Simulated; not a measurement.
The calculation used an electronic-structure code, DFT PBE, scalar-relativistic, plane waves, PAW. All cells share a 420 eV cutoff and Γ-centred k meshes spaced at most about 0.3 Å⁻¹ (about 0.25 or finer for metals, 2π included). No spin polarisation in the final relaxations.

All energies are static (0 K, no zero-point motion). All come from trial cells, and lower structures may exist.

Question: Which of these relaxed structures of Ge is the lowest in energy?
A.

```xyz
4
Lattice="1.8445 -3.6764 0.0000 1.8445 3.6764 0.0000 0.0000 0.0000 6.3914" Properties=species:S:1:pos:R:3 pbc="T T T"
Ge    1.8445   -1.1202    5.7920
Ge    1.8445   -2.5561    2.5963
Ge    1.8445    1.1202    0.5994
Ge    1.8445    2.5561    3.7951
```

B.

```xyz
12
Lattice="4.0676 0.0000 0.0000 -2.0338 3.5226 0.0000 0.0000 0.0000 19.9913" Properties=species:S:1:pos:R:3 pbc="T T T"
Ge    0.0000    0.0000    3.7412
Ge    0.0000    0.0000   13.7369
Ge    0.0000    0.0000    6.2544
Ge    0.0000    0.0000   16.2501
Ge    0.0000    2.3484   10.4117
Ge    2.0338    1.1742    0.4160
Ge    0.0000    2.3484   19.5753
Ge    2.0338    1.1742    9.5796
Ge    0.0000    2.3484   12.9009
Ge    2.0338    1.1742    2.9053
Ge    0.0000    2.3484   17.0860
Ge    2.0338    1.1742    7.0904
```

C.

```xyz
4
Lattice="4.2428 -2.0449 0.0000 4.2428 2.0449 0.0000 0.0000 0.0000 5.2614" Properties=species:S:1:pos:R:3 pbc="T T T"
Ge    7.1462   -0.3784    1.3154
Ge    7.1462    0.3784    3.9461
Ge    1.3393   -0.3784    1.3154
Ge    1.3393    0.3784    3.9461
```

D.

```xyz
9
Lattice="5.9363 0.0000 0.0000 -2.9682 5.1410 0.0000 0.0000 0.0000 5.9057" Properties=species:S:1:pos:R:3 pbc="T T T"
Ge    1.8827    0.4170    4.1592
Ge    4.6339    1.4220    2.1907
Ge    2.3879    3.3020    0.2221
Ge    3.5484    3.3020    3.7150
Ge    4.0536    0.4170    5.6836
Ge    1.3025    1.4220    1.7465
Ge   -1.0408    4.0283    0.9843
Ge    0.0000    2.2255    4.9214
Ge    1.0408    4.0283    2.9529
```

Answer: B. It has space group P6_3/mmc (No. 194); the next, A, with space group Cmce (No. 64), lies 217 meV/atom higher. Counting all near atoms (those within 1.25 times the shortest such distance or 1.15 times the sum of covalent radii), the lowest has Ge 4 and the next has Ge 5.

With atoms moved at random, P6_3/mmc and Cmce came back. Other cells relaxed within their symmetry can be saddle points. The part of the Crystallography Open Database at hand lists Ge in space groups No. 64, 96, 227; sharing a group (Cmce) doesn't make a cell the listed structure. Some structure types and database cells were kept out of the candidates from the start, so a known form may be missing.

Cost: 4 of the runs behind this (PBE cell relaxation; inputs of 4 to 12 atoms) needed 20 s to 5.9 min of wall time each, on 1 to 4 threads of various AMD EPYC, Arm Neoverse and Intel Xeon processors. Launch command of the longest: `dft run input.yaml --threads 1 --pin off --max-ram 2560MiB --backend cpu --events-out ev --progress --plain --runs-dir out`. The hosts were shared, so the times are rough. The program was a development build.
